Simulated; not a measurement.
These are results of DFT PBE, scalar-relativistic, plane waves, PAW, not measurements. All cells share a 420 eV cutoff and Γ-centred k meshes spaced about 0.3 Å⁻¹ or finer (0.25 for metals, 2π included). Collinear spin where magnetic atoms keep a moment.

All energies are static (0 K, no zero-point motion).

Two relaxed structures of TlCrF4:

1. (ferromagnetic moments up to 2.2 μB)

```yaml
crystal:
  lattice:
    - [-3.19973, 3.19973, 4.15359]
    - [3.19973, -3.19973, 4.15359]
    - [3.19973, 3.19973, -4.15359]
  atoms:
    - { symbol: Cr, position: [0.50000, 0.50000, 0.00000] }
    - { symbol: Tl, position: [0.00000, 0.00000, 0.00000] }
    - { symbol: F, position: [0.70118, 0.70118, 0.40237] }
    - { symbol: F, position: [0.29881, 0.29881, 0.59763] }
    - { symbol: F, position: [0.70118, 0.29881, 0.00000] }
    - { symbol: F, position: [0.29881, 0.70118, 0.00000] }
```

2. (ferromagnetic moments up to 2.3 μB)

```yaml
crystal:
  lattice:
    - [4.08842, -4.15468, 0.00000]
    - [4.08842, 4.15468, 0.00000]
    - [0.00000, 0.00000, 3.14989]
  atoms:
    - { symbol: Cr, position: [0.50000, 0.50000, 0.50000] }
    - { symbol: Tl, position: [0.00000, 0.00000, 0.00000] }
    - { symbol: F, position: [0.27046, 0.27046, 0.50000] }
    - { symbol: F, position: [0.72954, 0.72954, 0.50000] }
    - { symbol: F, position: [0.35171, 0.64829, 0.00000] }
    - { symbol: F, position: [0.64829, 0.35171, 0.00000] }
```

Problem. Which form is favoured at zero pressure, and by what margin per atom?

Solution. Cell 2 is lower, by 233 meV/atom. Cell 1 has space group I4/mmm (No. 139), 28.4 Å³/atom and a gap of 0.39 eV on its mesh; cell 2 has space group Cmmm (No. 65), 17.8 Å³/atom and a gap of 1.10 eV. Counting F atoms around Cr and Tl (those within 1.25 times the shortest such distance or 1.15 times the sum of covalent radii; the shortest distance is added where it is long for a bond), cell 1 has Tl 4 from 2.7 Å, Cr 4 and cell 2 has Tl 6 from 2.7 Å, Cr 6. In cell 1, Cr has 4 F at 1.82 Å; around Tl lie 4 F at 2.70 Å; around F lie 1 Cr at 1.82 Å, 2 F at 2.57 Å and 1 Tl at 2.70 Å. In cell 2, Cr is surrounded by 2 F at 1.88 Å and 4 F at 2.00 Å; Tl is surrounded by 4 F at 2.71 Å, 2 F at 2.92 Å and 2 Tl at 3.15 Å; F on a site of symmetry 2mm has 1 Cr at 1.88 Å and 2 Tl at 2.71 Å; 1 more site not described. Both come from trial cells of a structure search, whose lowest cell (P2_1/m, 16.8 Å³/atom) lies 75 meV/atom below the lower of the two.

No dispersion correction is applied, so the spacing and binding between layers, chains or molecules are poorly described (I4/mmm, Cmmm), and this can change margins and order among such cells. Spin–orbit coupling, which can matter for Tl, is left out. Kohn–Sham gaps at this level usually fall short of measured ones. The missing spin–orbit coupling can work the other way here. No Hubbard U is applied to the 3d shell of Cr. Another magnetic order may lie lower. Small gaps are read on the mesh alone, and bands can cross between its points. With atoms moved at random, cell 2 came back. Cell 1 had no clear such test and can be a saddle point. Some structure types and database cells were kept out of the candidates from the start, so a known form may be missing.

Run times: 3 of the runs behind this (PBE cell relaxation; inputs of 6 to 12 atoms) took 45 s to 14 min of wall time each, on one thread of Intel Xeon 6975P-C (Granite Rapids). Launch command: `dft run input.yaml --threads 1 --pin off --max-ram 2560MiB --backend cpu --events-out ev --progress --plain --runs-dir out`. The hosts were shared, so the times are rough. The program was a development build.
